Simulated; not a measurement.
## What a change of settings does to a run on Ir

The cell is built from the hcp type as a first guess.

First run: DFT, PBE, PAW with the program's default frozen-core files, scalar-relativistic.

Command: `dft run input.yaml --threads 1 --pin off --max-ram 2048MiB --backend cpu --events-out ev --progress --plain --runs-dir out` The run took 39 s on 1 thread of Arm Neoverse N1, with other jobs on the host, peak memory 0.34 GiB.

```yaml
crystal:
  lattice:
    - [2.5654143566, 0.0, 0.0]
    - [-1.2827071783, 2.2217140041, 0.0]
    - [0.0, 0.0, 4.1559712577]
  atoms:
    - { symbol: Ir, position: [0.3333333333, 0.6666666667, 0.25] }
    - { symbol: Ir, position: [0.6666666667, 0.3333333333, 0.75] }
kpoints:
  mp_grid: { grid: [15, 15, 8] }
scf:
  occupations: { method: fermi_dirac, width: 0.03 }
hamiltonian:
  xc: pbe
  pseudopotentials: { kind: paw }
output:
  forces: true
  stress: true
relax:
  f_tol: 0.005
  max_steps: 80
  cell: {}
```

Result: converged; relaxed volume 14.562 Å³/atom; 49 SCF iterations in all.

Spin–orbit coupling is left out, though it moves levels of the heavy atoms by tenths of an eV or more.

The input is then changed:

```diff
@@ -8,13 +8,18 @@
     - { symbol: Ir, position: [0.6666666667, 0.3333333333, 0.75] }
 kpoints:
-  mp_grid: { grid: [15, 15, 8] }
+  mp_grid: { grid: [10, 10, 5] }
 scf:
   occupations: { method: fermi_dirac, width: 0.03 }
+  lower_state_search: standard
 hamiltonian:
   xc: pbe
-  pseudopotentials: { kind: paw }
+  pseudopotentials: { kind: nc }
 output:
   forces: true
   stress: true
+  write_density: true
+  write_potential: true
+  elf: true
+  volumetric_format: npy
 relax:
   f_tol: 0.005
```

(1) What does the second run give?

Answers

(1) It converged; relaxed volume 14.579 Å³/atom; 44 SCF iterations in all.
